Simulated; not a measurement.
A calculation with the unnamed code. Plane-wave DFT: natural occupations of the f shells on orthogonalised atomic orbitals at the end of the run, rising, by spin; atoms or cell relaxed as the task says.

```
cell
1.0
     3.9453   -3.9453    0.0000
     3.9453    3.9453    0.0000
     0.0000    0.0000   10.8945
Gd Yb Mn Ge
1 3 8 8
Direct
  0.5000 0.0000 0.5000
  0.0000 0.0000 0.0000
  0.0000 0.5000 0.5000
  0.5000 0.5000 0.0000
  0.7500 0.2500 0.2500
  0.2500 0.2500 0.7500
  0.2500 0.7500 0.2500
  0.7500 0.7500 0.7500
  0.2500 0.2500 0.2500
  0.7500 0.2500 0.7500
  0.7500 0.7500 0.2500
  0.2500 0.7500 0.7500
  0.0000 0.0000 0.3797
  0.5000 0.0000 0.8797
  0.5000 0.5000 0.3797
  0.0000 0.5000 0.8797
  0.0000 0.0000 0.6203
  0.5000 0.0000 0.1203
  0.5000 0.5000 0.6203
  0.0000 0.5000 0.1203
```

Starting moments (μB): Gd 7, Mn number 1 2.38, Mn number 2 2.38, Mn number 3 2.38, Mn number 4 2.38, Mn number 5 2.38, Mn number 6 2.38, Mn number 7 2.38, Mn number 8 2.38; others 0.

| quantity | value |
| --- | --- |
| cell charge | 0 e |
| spin | collinear |
| scf start | atoms |
| lower state search | off |
| functional | PBE |
| wave cutoff | 420 eV |
| k mesh | 4, 4, 2 |
| k shift | 0.5, 0.5, 0.5 mesh steps |
| gaussian smearing | 0.05 eV |
| task | relax atoms |

Question: How are the f shells occupied at the end?

Answer: 

```csv
shell atom,shell element,shell spin,shell occupation 1 (e),shell occupation 2 (e),shell occupation 3 (e),shell occupation 4 (e),shell occupation 5 (e),shell occupation 6 (e),shell occupation 7 (e)
1,Gd,up,1,1,1,1,1,1,1
1,Gd,down,0.02,0.02,0.02,0.02,0.02,0.03,0.03
2,Yb,up,0.95,0.97,0.97,0.99,0.99,0.99,0.99
2,Yb,down,0.97,0.97,0.98,0.98,0.98,0.98,0.99
3,Yb,up,0.96,0.98,0.98,0.99,0.99,0.99,0.99
3,Yb,down,0.96,0.96,0.98,0.98,0.98,0.98,0.99
4,Yb,up,0.95,0.97,0.97,0.99,0.99,0.99,0.99
4,Yb,down,0.97,0.97,0.98,0.98,0.98,0.98,0.99
```

Caveats: 4f shell without a U, which puts 4f levels too near the Fermi level; Gd without a U keeps its half-filled shell, but its 4f levels lie too near the Fermi level; occupations loosely converged; open f or d shells may hold a state above the lowest; the supercell is small; state may not be the lowest.

Wall times: PBE single point (20 atoms), 10 s; PBE cell relaxation (5 atoms), 52 s; PBE relaxation (20 atoms), 83 s. They ran on 8 threads of Intel Xeon 6975P-C (Granite Rapids). Launch command: `dft run input.yaml --threads 8 --pin off --max-ram 14336MiB --backend cpu --events-out ev --progress --plain --runs-dir out`. This isn't a like-for-like benchmark. The hosts were shared, so the times are rough. The program was a development build.
